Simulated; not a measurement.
## Energy, volume and coordination in GaB₃Sb₄

Method: DFT PBE, scalar-relativistic, plane waves, PAW. All cells share a 420 eV cutoff and Γ-centred k meshes spaced at most about 0.3 Å⁻¹ (about 0.25 or finer for metals, 2π included). No spin polarisation.

Temperature and zero-point effects are left out. Rows are sorted by volume; energies count from the lowest form computed. Coordination counts Sb atoms around B and Ga (those within 1.25 times the shortest such distance or 1.15 times the sum of covalent radii).

```csv
row,form,source,atoms,coordination,V (Å³/atom),gap on mesh (eV),ΔE (meV/atom)
1,P3m1,invented,8,"Ga 4, B 4",20.8,0,?
2,I-42m,invented,8,"Ga 4, B 4",20.8,0.26,0
3,P-4m2,invented,8,"Ga 4, B 4",20.9,0,5
4,P-43m,invented,8,"Ga 4, B 4",21.0,0,42
5,Amm2,invented,8,"Ga 4, B 4",21.0,0,48
```

The cell of row 1:

```xyz
8
Lattice="3.8468 0.0000 0.0000 -1.9234 3.3314 0.0000 0.0000 0.0000 12.9774" Properties=species:S:1:pos:R:3 pbc="T T T"
Ga    0.0000    0.0000    3.3219
B     0.0000    0.0000    9.7372
B     1.9234    1.1105   12.7710
B     1.9234    1.1105    6.6996
Sb    0.0000    0.0000    5.9722
Sb    0.0000    0.0000   12.0412
Sb    1.9234    1.1105    2.0887
Sb    1.9234    1.1105    9.0082
```

**Question.** Estimate the missing energy, and say where the row ranks.

**Answer.** 35 meV/atom, which puts it above row 3 and below row 4. Counting Sb atoms around B and Ga, row 1 and the lowest form (row 2) both have Ga 4, B 4.

An observed structure of this formula, if there is one, may be missing.

The k mesh leaves some 4 meV/atom of noise in the energy of each metallic cell. These runs have no spin–orbit coupling, which can matter for Sb. Kohn–Sham gaps at this level usually fall short of measured ones. The missing spin–orbit coupling can work the other way here. Cells relaxed within their symmetry can be saddle points. Some types were kept out of the candidates beforehand, so the set may lack a known form.
